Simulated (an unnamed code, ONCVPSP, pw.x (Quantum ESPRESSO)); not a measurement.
What a changed setting does to a pw.x run (fcc N)

Potential: optimised norm-conserving Vanderbilt (ONCV), ONCVPSP 4.0.1.1 (patched build), PBE; core [He], reference 2s2 2p3; waves: 2s: rc 0.90 bohr, ncon 4, nbas 7, qcut 9.4 1/bohr, 2 projectors, debl 2 Ha; 2p: rc 2.55 bohr, ncon 4, nbas 7, qcut 6.2 1/bohr, 2 projectors, debl 1.6 Ha; d scattering state at 0.15 Ha: rc 2.55 bohr, ncon 4, nbas 9, qcut 3.7 1/bohr, 1 projector; local part: polynomial inside 0.70 bohr (lpopt 5, dvloc0 -1 Ha); core correction: none.

The reference run (k-mesh 18³, cutoffs 95/380 Ry, Fermi–Dirac 0.01 Ry, mixing_beta 0.4, conv_thr 1e-9, no spin) gives -1.27 GPa at 7.602 Å³/atom, where all-electron LAPW gives 0.28 GPa. This run, with its own iteration cap, changes smearing to fermi, a wrong or extreme entry chosen on purpose.

```
&control
  calculation='scf', prefix='x', pseudo_dir='./', outdir='./tmp', tstress=.true., disk_io='none'
/
&system
  ibrav=0, nat=1, ntyp=1, ecutwfc=95, ecutrho=380, nbnd=9,
  occupations='smearing', smearing='fermi', degauss=0.01
/
&electrons
  conv_thr=1e-09, mixing_beta=0.4, electron_maxstep=70
/
ATOMIC_SPECIES
N 1.0 N.UPF
CELL_PARAMETERS angstrom
  0.00000000 1.56062762 1.56062762
  1.56062762 0.00000000 1.56062762
  1.56062762 1.56062762 0.00000000
ATOMIC_POSITIONS crystal
N 0.0000 0.0000 0.0000
K_POINTS automatic
18 18 18 0 0 0
```

```bash
pw.x < N.scf.in > N.scf.out
```

Problem. How does the run end?

Solution. It stops with "set_occupations: smearing fermi unknown".

```
Error in routine  set_occupations (1):
      smearing fermi unknown
```

Run time: one of the runs behind this, made with ONCVPSP, took 3.4 s of wall time on one thread of Arm Neoverse N1. Launch command: `oncvpsp.x < N.dat > N.out`. The host was shared, so the time is rough. Quantum ESPRESSO was version 7.5.
